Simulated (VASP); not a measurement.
# ZrO2 (Fm-3m) in VASP: further runs, part 2 of 2

VASP 6.6.1.

### Step 3. Electrostatic potential, PBE

This run uses another cell than the first one, of 11.17 Å³/atom, 1.028 times its volume.

File INCAR:

```
PREC     = Accurate       # precision mode
ENCUT    = 520            # plane-wave cutoff, eV
EDIFF    = 1E-6           # SCF threshold, eV
ISMEAR   = 0              # smearing method
SIGMA    = 0.02           # smearing width, eV
LREAL    = F              # projectors in reciprocal space
LASPH    = T              # aspherical terms in the spheres
NELM     = 60             # most SCF steps
ALGO     = Normal         # electronic algorithm
ISIF     = 2              # what is computed and relaxed
LWAVE    = F              # write WAVECAR
LCHARG   = T              # write CHGCAR
GGA      = PE             # functional
LVHAR    = T
```

File KPOINTS:

```
regular mesh
0
Gamma
  10 10 10
```

File POSCAR:

```
ZrO2                                    
1.0
   -0.0000000000      2.5585688976      2.5585688976
    2.5585688976     -0.0000000000      2.5585688976
    2.5585688976      2.5585688976     -0.0000000000
  Zr              O             
     1     2
Direct
     0.0000000000000000    0.0000000000000000    0.0000000000000000
     0.2500000000000000    0.2500000000000000    0.2500000000000000
     0.7500000000000000    0.7500000000000000    0.7500000000000000
```

Potentials or basis: VASP PAW PBE potentials, release 64 (Zr_sv, O).

The run is started by

```console
$ cat potpaw_PBE.64/Zr_sv/POTCAR potpaw_PBE.64/O/POTCAR > POTCAR
$ mpirun -np 1 vasp_std > vasp.out
```

It took 13 s on 1 thread of Intel Xeon 6975P-C (Granite Rapids), shared host; peak memory 0.16 GiB.

Results (log left out):

```
Free energy            : -28.5682 eV
Pressure               : 0.1 GPa
Band gap on the k mesh : 3.31 eV, indirect (least direct gap 3.74 eV)
```

Levels at points of the mesh, in eV from the valence-band top:
```tsv
k point	band 9	band 10	band 11	band 12	band 13	band 14	band 15	band 16
(0.00, 0.00, 0.00)	-5.14	-0.53	-0.53	-0.53	3.31	3.31	6.46	9.18
(0.50, 0.00, 0.00)	-2.50	-2.46	-1.63	-1.63	3.93	3.93	5.94	8.29
(0.50, 0.50, 0.00)	-3.12	-1.49	-1.49	0.00	3.74	4.65	5.69	7.14
```

### Step 4. Electrostatic potential, PBE, non-collinear spin, zero start, spin-orbit coupling

This run uses another cell than the first one, of 11.17 Å³/atom, 1.028 times its volume.

Edit INCAR of step 3 so:

```diff
@@ -12,2 +12,7 @@
 LCHARG   = T              # write CHGCAR
+MAGMOM   = 0 0 0 0 0 0 0 0 0 # initial moments
+LORBIT   = 11             # projections on sites
+LSORBIT  = T              # spin-orbit coupling
+GGA_COMPAT= F            
+LMAXMIX  = 4              # l up to which the mixer works
 GGA      = PE             # functional
```

KPOINTS is that of step 3.

POSCAR is that of step 3.

Potentials or basis: VASP PAW PBE potentials, release 64 (Zr_sv, O).

The run is started by

```console
$ cat potpaw_PBE.64/Zr_sv/POTCAR potpaw_PBE.64/O/POTCAR > POTCAR
$ mpirun -np 1 vasp_ncl > vasp.out
```

OUTCAR:

```text
PREC = Accurate
   ENCUT = 520
   EDIFF = 1E-6
   ISMEAR = 0
   LREAL = F
   LASPH = T
   NELM = 60
   ISIF = 2
   LORBIT = 11
   LSORBIT = T
   GGA = PE

 ion  position               nearest neighbor table
   1  0.000  0.000  0.000-   3 2.22   3 2.22   3 2.22   2 2.22   3 2.22   2 2.22   2 2.22   2 2.22

   2  0.250  0.250  0.250-   1 2.22   1 2.22   1 2.22   1 2.22
   3  0.750  0.750  0.750-   1 2.22   1 2.22   1 2.22   1 2.22

  LATTYP: Found a face centered cubic cell.
 ALAT       =     5.1171377952

  Lattice vectors:

 A1 = (   0.0000000000,   2.5585688976,   2.5585688976)
 A2 = (   2.5585688976,   0.0000000000,   2.5585688976)
[... 1134 lines left out ...]
     0.0000000     0.0000000     0.0000000     0.0000000     0.0000000     0.0000000     0.0000000
     0.0000000     0.0000000     0.0000000     0.0000000     0.0000000     0.0000000     0.0000000
     0.0000000     0.0000000     0.0000000     0.0000000     0.0000000     0.0000000     0.0000000
     0.0000000     0.0000000     0.0000000     0.0000000     0.0000000     0.0000000     0.0000000
     0.0000000     0.0000000     0.0000000     0.0000000     0.0000000     0.0000000     0.0000000

 total charge

# of ion       s       p       d       tot
------------------------------------------
    1        2.166   6.047   1.287   9.501
    2        1.563   3.529   0.000   5.092
    3        1.563   3.529   0.000   5.092
--------------------------------------------------
tot          5.292  13.105   1.287  19.685

 magnetization (x)

# of ion       s       p       d       tot
------------------------------------------
    1        0.000  -0.000  -0.000  -0.000
    2       -0.000  -0.000   0.000  -0.000
    3        0.000   0.000   0.000   0.000
--------------------------------------------------
tot         -0.000  -0.000  -0.000  -0.000

 magnetization (y)

# of ion       s       p       d       tot
------------------------------------------
    1        0.000   0.000  -0.000  -0.000
    2       -0.000   0.000   0.000  -0.000
    3        0.000   0.000   0.000   0.000
--------------------------------------------------
tot          0.000   0.000  -0.000   0.000

 magnetization (z)

# of ion       s       p       d       tot
------------------------------------------
    1        0.000  -0.000  -0.000  -0.000
    2       -0.000   0.000   0.000   0.000
    3       -0.000   0.000   0.000   0.000
--------------------------------------------------
tot         -0.000   0.000  -0.000   0.000
```

OSZICAR:

```text
N       E                     dE             d eps       ncg     rms          rms(c)
DAV:   1     0.215810759189E+03    0.21581E+03   -0.13738E+04  3008   0.154E+03
DAV:   2    -0.202662025880E+02   -0.23608E+03   -0.22480E+03  3896   0.418E+02
DAV:   3    -0.343405892132E+02   -0.14074E+02   -0.13993E+02  4448   0.970E+01
DAV:   4    -0.350062350705E+02   -0.66565E+00   -0.66507E+00  4288   0.164E+01
DAV:   5    -0.350191596579E+02   -0.12925E-01   -0.12924E-01  4040   0.203E+00    0.241E+01
DAV:   6    -0.286446551843E+02    0.63745E+01   -0.28903E+01  3520   0.475E+01    0.906E+00
DAV:   7    -0.286621110636E+02   -0.17456E-01   -0.18977E+00  4280   0.106E+01    0.610E+00
DAV:   8    -0.286366462424E+02    0.25465E-01   -0.25695E-01  3560   0.495E+00    0.714E-01
DAV:   9    -0.286338077000E+02    0.28385E-02   -0.43020E-02  3976   0.152E+00    0.499E-01
DAV:  10    -0.286343237675E+02   -0.51607E-03   -0.38510E-03  3816   0.600E-01    0.293E-01
DAV:  11    -0.286348306170E+02   -0.50685E-03   -0.13410E-03  4112   0.405E-01    0.973E-02
DAV:  12    -0.286348666018E+02   -0.35985E-04   -0.54123E-04  3648   0.247E-01    0.121E-01
DAV:  13    -0.286348279086E+02    0.38693E-04   -0.14988E-04  3640   0.129E-01    0.520E-03
DAV:  14    -0.286348288589E+02   -0.95027E-06   -0.51705E-06  3824   0.183E-02
   1 F= -.28634829E+02 E0= -.28634829E+02  d E =-.305795E-12  mag=     0.0000    -0.0000    -0.0000
```

Wall time 67 s (1 thread of Intel Xeon 6975P-C (Granite Rapids), shared host); peak memory 0.28 GiB.

What came out:

```yaml
Free_energy: -28.6348 eV
Pressure: 0.2 GPa
Net_moment: 0.00 μB per cell
Valence_electrons_inside_the_program's_atomic_spheres: Zr 9.50; O 5.09
```

Moments on the atoms (μB; x, y, z):
```
Zr  0.00 0.00 0.00
O   0.00 0.00 0.00
O   0.00 0.00 0.00
```

### Step 5. Electrostatic potential, HSE06

This run uses another cell than the first one, of 11.17 Å³/atom, 1.028 times its volume.

POSCAR is that of step 4.

File INCAR.step1:

```
PREC     = Accurate       # precision mode
ENCUT    = 520            # plane-wave cutoff, eV
EDIFF    = 1E-5           # SCF threshold, eV
ISMEAR   = 0              # smearing method
SIGMA    = 0.02           # smearing width, eV
LREAL    = F              # projectors in reciprocal space
LASPH    = T              # aspherical terms in the spheres
NELM     = 60             # most SCF steps
ALGO     = Normal         # electronic algorithm
ISIF     = 2              # what is computed and relaxed
LWAVE    = T              # write WAVECAR
GGA      = PE             # functional
```

File INCAR.step2:

```
PREC     = Accurate       # precision mode
ENCUT    = 520            # plane-wave cutoff, eV
EDIFF    = 1E-6           # SCF threshold, eV
ISMEAR   = 0              # smearing method
SIGMA    = 0.02           # smearing width, eV
LREAL    = F              # projectors in reciprocal space
LASPH    = T              # aspherical terms in the spheres
NELM     = 60             # most SCF steps
ALGO     = Normal         # electronic algorithm
ISIF     = 2              # what is computed and relaxed
LWAVE    = F              # write WAVECAR
LCHARG   = T              # write CHGCAR
GGA      = PE             # functional
LHFCALC  = T              # exact exchange
HFSCREEN = 0.2            # screening, 1/A
PRECFOCK = Fast         
LVHAR    = T            
ISTART   = 1
```

File KPOINTS:

```
regular mesh
0
Gamma
  8 8 8
```

The run is started by

```console
$ cat potpaw_PBE.64/Zr_sv/POTCAR potpaw_PBE.64/O/POTCAR > POTCAR
$ cp INCAR.step1 INCAR
$ mpirun -np 1 vasp_std > vasp.out
$ cp INCAR.step2 INCAR
$ mpirun -np 1 vasp_std > vasp.out
```

Wall time 34 min (1 thread of Intel Xeon 6975P-C (Granite Rapids), shared host); peak memory 0.3 GiB.

It converged, with:

```yaml
Free_energy: -34.6312 eV
Pressure: -6.5 GPa
Band_gap_on_the_k_mesh: 4.94 eV, indirect (least direct gap 5.32 eV)
```

Levels at points of the mesh, in eV from the valence-band top:
```csv
k point,band 8,band 9,band 10,band 11,band 12,band 13,band 14,band 15,band 16
"(0.00, 0.00, 0.00)",-5.56,-5.56,-0.58,-0.58,-0.58,4.94,4.94,8.00,11.13
"(0.50, 0.00, 0.00)",-4.45,-2.72,-2.71,-1.80,-1.80,5.60,5.60,7.64,10.18
"(0.50, 0.50, 0.00)",-3.43,-3.43,-1.58,-1.58,0.00,5.32,6.45,7.36,8.88
```

Caveat: the PAW data sets were made with another functional, which shifts forces and pressure a little. A k mesh can miss the band edges.

### Step 6. Electrostatic potential, r2SCAN

This run uses another cell than the first one, of 11.17 Å³/atom, 1.028 times its volume.

Edit INCAR of step 4 so:

```diff
@@ -12,8 +12,4 @@
 LCHARG   = T              # write CHGCAR
-MAGMOM   = 0 0 0 0 0 0 0 0 0 # initial moments
-LORBIT   = 11             # projections on sites
-LSORBIT  = T              # spin-orbit coupling
-GGA_COMPAT= F            
-LMAXMIX  = 4              # l up to which the mixer works
-GGA      = PE             # functional
+METAGGA  = R2SCAN         # meta-GGA
+LMIXTAU  = T            
 LVHAR    = T
```

File KPOINTS:

```
regular mesh
0
Gamma
  10 10 10
```

POSCAR is that of step 5.

Potentials or basis: VASP PAW PBE potentials, release 64 (Zr_sv, O).

The run is started by

```console
$ cat potpaw_PBE.64/Zr_sv/POTCAR potpaw_PBE.64/O/POTCAR > POTCAR
$ mpirun -np 1 vasp_std > vasp.out
```

Run time: 62 s. Hardware: 1 thread of Intel Xeon 6975P-C (Granite Rapids), shared host; peak memory 0.17 GiB.

It converged, with:

| Property | Result |
| --- | --- |
| Free energy | -45.8511 eV |
| Pressure | -3.7 GPa |
| Band gap on the k mesh | 3.82 eV, indirect (least direct gap 4.21 eV) |

Levels at points of the mesh, in eV from the valence-band top:
| k point | band 9 | band 10 | band 11 | band 12 | band 13 | band 14 | band 15 | band 16 |
| --- | --- | --- | --- | --- | --- | --- | --- | --- |
| (0.00, 0.00, 0.00) | -5.23 | -0.54 | -0.54 | -0.54 | 3.82 | 3.82 | 7.05 | 9.77 |
| (0.50, 0.00, 0.00) | -2.56 | -2.48 | -1.66 | -1.66 | 4.42 | 4.42 | 6.47 | 8.87 |
| (0.50, 0.50, 0.00) | -3.20 | -1.50 | -1.50 | 0.00 | 4.21 | 5.16 | 6.23 | 7.67 |

Caveat: the PAW data sets were made with another functional, which shifts forces and pressure a little. r2SCAN opens gaps a little over a GGA but as a rule still falls short of measured ones.

### Step 7. Summary

```csv
task,level,spin,cell,k mesh,cutoff (eV),grid for exact exchange (PRECFOCK),screening parameter,gap on the mesh (eV),pressure (GPa)
relaxation of cell and atoms,PBE,off,relaxed,10 × 10 × 10,600,-,-,3.31,-0.1
electrostatic potential,PBE,off,"Fm-3m, 11.17 Å³/atom",10 × 10 × 10,520,-,-,3.31,0.1
electrostatic potential,PBE,"non-collinear, zero start, SOC","Fm-3m, 11.17 Å³/atom",10 × 10 × 10,520,-,-,-,0.2
electrostatic potential,HSE06,off,"Fm-3m, 11.17 Å³/atom",8 × 8 × 8,520,Fast,0.2 1/A,4.94,-6.5
electrostatic potential,r2SCAN,off,"Fm-3m, 11.17 Å³/atom",10 × 10 × 10,520,-,-,3.82,-3.7
```

Alike in all rows: potentials or basis VASP PAW PBE potentials, release 64 (Zr_sv, O); smearing gaussian 0.02 eV.

On the cell as given the gap runs from 3.31 eV (PBE) to 4.94 eV (HSE06); the meshes differ, which moves gaps too. The pressure there spans -6.5 GPa (HSE06) to 0.2 GPa (PBE); a positive pressure means that this level wants a larger cell, a negative one a smaller.

Caveats: the PAW data sets were made with another functional, which shifts forces and pressure a little (some runs).

Total energies depend on the potentials used, so only differences within one code and one set of settings carry meaning.
